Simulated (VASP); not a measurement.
# Cu, surface energy: which settings are enough?

Cu, slab, 6 atoms in the cell. R2SCAN; PAW potentials Cu (PBE set). VASP 6.6.1.

Wanted: surface energy, atoms not relaxed within 0.02 J/m²; face levels within 0.04 eV.

Crystal: Cu, Fm-3m; Face: (1 0 0); Starting cell: bulk cell relaxed first with the same functional.

Face levels: vacuum level at each face, counted from the Fermi level.

The series start from vacuum (Å): 12; k spacing (1/Å): 0.25; Smearing SIGMA (eV): 0.1; Cutoff ENCUT (eV): 380; PREC: Accurate; ALGO: Normal; atomic planes: 4. Each series keeps the choices made before it, and each single choice may use up half of a tolerance. Times cover all steps of a run.

## Vacuum (Å)

| Vacuum (Å) | Surface energy, atoms not relaxed (J/m²) | Face levels, largest deviation (eV) | Time (s) |
|---|---|---|---|
| 7 | 1.726 | 0.080 | 86 |
| 9 | 1.726 | 0.012 | 111 |
| 12 (reference) | 1.724 | 0.000 | 191 |
| 20 | no result | no result | 421 |

Chosen: 9, the loosest value from which every tighter one stays within half of the tolerance (runs without a result left aside).

## k spacing (1/Å)

| k spacing (1/Å) | Surface energy, atoms not relaxed (J/m²) | Face levels, largest deviation (eV) | Time (s) |
|---|---|---|---|
| 0.45 | 1.744 | 0.337 | 69 |
| 0.35 | 1.742 | 0.104 | 97 |
| 0.25 | 1.726 | 0.028 | 111 |
| 0.12 (reference) | 1.730 | 0.000 | 265 |

Chosen: 0.12; the next looser run is off by more than half of the tolerance, so convergence isn't shown beyond this value.

## Smearing SIGMA (eV)

| Smearing SIGMA (eV) | Surface energy, atoms not relaxed (J/m²) | Face levels, largest deviation (eV) | Time (s) |
|---|---|---|---|
| 0.3 | 1.732 | 0.031 | 265 |
| 0.2 | 1.731 | 0.028 | 309 |
| 0.1 | 1.730 | 0.011 | 265 |
| 0.05 (reference) | 1.730 | 0.000 | 324 |

Chosen: 0.1, the loosest value from which every tighter one stays within half of the tolerance.

These runs use the 21 × 21 × 1 mesh, and narrower widths need denser meshes.

## Cutoff ENCUT (eV)

| Cutoff ENCUT (eV) | Surface energy, atoms not relaxed (J/m²) | Face levels, largest deviation (eV) | Time (s) |
|---|---|---|---|
| 300 | 1.738 | 0.002 | 244 |
| 340 | 1.732 | 0.004 | 292 |
| 380 | 1.730 | 0.003 | 265 |
| 525 (reference) | 1.733 | 0.000 | 907 |

Chosen: 300.

## PREC

| PREC | Surface energy, atoms not relaxed (J/m²) | Face levels, largest deviation (eV) | Time (s) |
|---|---|---|---|
| Accurate | 1.738 | 0.000 | 244 |
| Normal | 1.740 | 0.008 | 167 |

Chosen: Normal, the fastest of those that stay within half of the tolerance.

## ALGO

| ALGO | Surface energy, atoms not relaxed (J/m²) | Face levels, largest deviation (eV) | Time (s) |
|---|---|---|---|
| Normal | 1.740 | 0.000 | 167 |
| Fast | 1.739 | 0.000 | 265 |
| All | 1.739 | 0.001 | 180 |

Chosen: Normal; no other choice that stays within half of the tolerance saves 30 % of the time.

## Atomic planes

| Atomic planes | Surface energy, atoms not relaxed (J/m²) | Face levels, largest deviation (eV) | Time (s) |
|---|---|---|---|
| 3 | 1.730 | 0.083 | 133 |
| 4 | 1.740 | 0.020 | 167 |
| 6 (reference) | 1.727 | 0.000 | 294 |
| 12 | no result | no result | 1817 |

Chosen: 6; the next looser run is off by more than half of the tolerance, so convergence isn't shown beyond this value.

## All choices together

| Input | Surface energy, atoms not relaxed (J/m²) | Face levels, largest deviation (eV) |
|---|---|---|
| program defaults, 7 A of vacuum, k spacing 0.5 1/A (naive) | 1.877 | 0.146 |
| chosen settings | 1.727 | 0.014 |
| reference settings throughout | 1.713 | 0.000 |

The chosen settings stay within the tolerance of the reference run, but the reference itself isn't shown to be converged in: k spacing (1/Å), atomic planes.

Values of the reference run: Face levels: 4.549, 4.549 eV.

## The input

INCAR.step1:
```
SYSTEM = Cu
PREC = Normal
ENCUT = 300
EDIFF = 1E-6
ISMEAR = 1
SIGMA = 0.1
LREAL = .FALSE.
LASPH = .TRUE.
ALGO = Normal
NELM = 120
LWAVE = .FALSE.
LCHARG = .FALSE.
METAGGA = R2SCAN
LMIXTAU = .TRUE.
KPAR = 4
```

INCAR.step2, as INCAR.step1 but for:
```
- EDIFF = 1E-6
+ EDIFF = 1E-7
+ LVHAR = .TRUE.
+ LVACPOTAV = .TRUE.
+ LDIPOL = .TRUE.
+ IDIPOL = 3
+ DIPOL = 0.5 0.5 0.5
+ AMIN = 0.01
```

KPOINTS.step1:
```
Automatic mesh
0
Gamma
  21 21 30
  0 0 0
```

KPOINTS.step2:
```
Automatic mesh
0
Gamma
  21 21 1
  0 0 0
```

POSCAR.step1:
```
Cu
1.0
    2.5284004832      0.0000000000      0.0000000000
    0.0000000000      2.5284004832      0.0000000000
    1.2642002416      1.2642002416      1.7878491272
Cu
1
Direct
    0.0000000000      0.0000000000      0.0000000000
```

POSCAR.step2:
```
Cu
1.0
    2.5284004832      0.0000000000      0.0000000000
    0.0000000000      2.5284004832      0.0000000000
    0.0000000000      0.0000000000     17.9392456356
Cu
6
Direct
    0.2500000000      0.2500000000      0.2508466683
    0.7500000000      0.7500000000      0.3505080010
    0.2500000000      0.2500000000      0.4501693336
    0.7500000000      0.7500000000      0.5498306664
    0.2500000000      0.2500000000      0.6494919990
    0.7500000000      0.7500000000      0.7491533317
```

Commands (each step's output is kept before the next begins):
```
cat potpaw_PBE.64/Cu/POTCAR > POTCAR
cp INCAR.step1 INCAR
cp KPOINTS.step1 KPOINTS
cp POSCAR.step1 POSCAR
mpirun -np 4 vasp_std > vasp.out
rm WAVECAR CHG
cp INCAR.step2 INCAR
cp KPOINTS.step2 KPOINTS
cp POSCAR.step2 POSCAR
mpirun -np 4 vasp_std > vasp.out
```

Limits: The program found no field-free region, so the vacuum level is rough; the atoms keep their starting positions, so the number serves for convergence, not as the relaxed result.

The chosen input took VASP 6.6.1 294 s on 4 cores (Intel Xeon Platinum 8488C (Sapphire Rapids)), a shared host.
